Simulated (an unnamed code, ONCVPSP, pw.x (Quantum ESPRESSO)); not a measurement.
Equation-of-state test of one ONCV potential (aluminium)

ONCVPSP 4.0.1.1 (patched build) input, shortened (lines: element, Z, core and valence counts, functional; n l f; lmax; l rc ep ncon nbas qcut; lloc lpopt rc5 dvloc0; l nproj debl; icmod fcfact rcfact), PBE, scalar-relativistic:

```
  Al 13.00    3    2        4      upf
    1    0    2.00
    2    0    2.00
    2    1    6.00
    3    0    2.00
    3    1    1.00
    2
    0    2.20    0.00    3    8    2.60
    1    2.40    0.00    4    7    3.70
    2    1.95    0.31    4    8    4.70
    2    5    1.95    0.00
    0    2    2.10
    1    2    4.00
    2    0    2.80
    2    0.20    0.70
```

Crystal test: sc Al in pw.x 7.5, no spin, 12³ k-points, Fermi–Dirac smearing 0.01 Ry, cutoffs 90/360 Ry. The reference is all-electron LAPW (unnamed code) with the same functional, mesh and smearing; V0 and B0 come from Birch–Murnaghan fits to the pressures at five volumes. Errors are pseudo minus all-electron; Δ is the rms difference of the E(V) curves that follow from these fits, minima aligned, over ±6 % about the mean V0. Mesh and smearing are coarse, so the numbers serve the comparison and aren't converged zero-temperature values; the lattice is a test structure that the element need not adopt.

| V (Å³/atom) | P all-electron (GPa) | P pseudo (GPa) |
| --- | --- | --- |
| 19.082 | 3.51 | 3.37 |
| 19.584 | 1.78 | 1.67 |
| 20.086 | 0.26 | 0.18 |
| 20.588 | -1.07 | -1.13 |
| 21.090 | -2.24 | -2.27 |

All-electron: a0 = 2.722 Å (V0 = 20.18 Å³/atom), B0 = 55.7 GPa.

Pseudopotential: mean pressure error (GPa): -0.08; a0 (Å): 2.721; a0 error (%): -0.05; B0 error (%): -1.2; Δ (meV/atom): 0.4.

At the middle volume, how do free energy and pressure move when the wave cutoff is lowered (ecutrho kept at four times it)?

| cutoff (Ry) | shift of F (meV/atom) | shift of P (GPa) |
| --- | --- | --- |
| 40 | +13.6 | -0.04 |
| 54 | +8.4 | -0.02 |
| 72 | +4.1 | -0.20 |

The run at the middle volume (84 k-points, 7 iterations) took about 14 s on one core of a shared host (Neoverse-N1, 64 threads, 124 GiB, load 60).
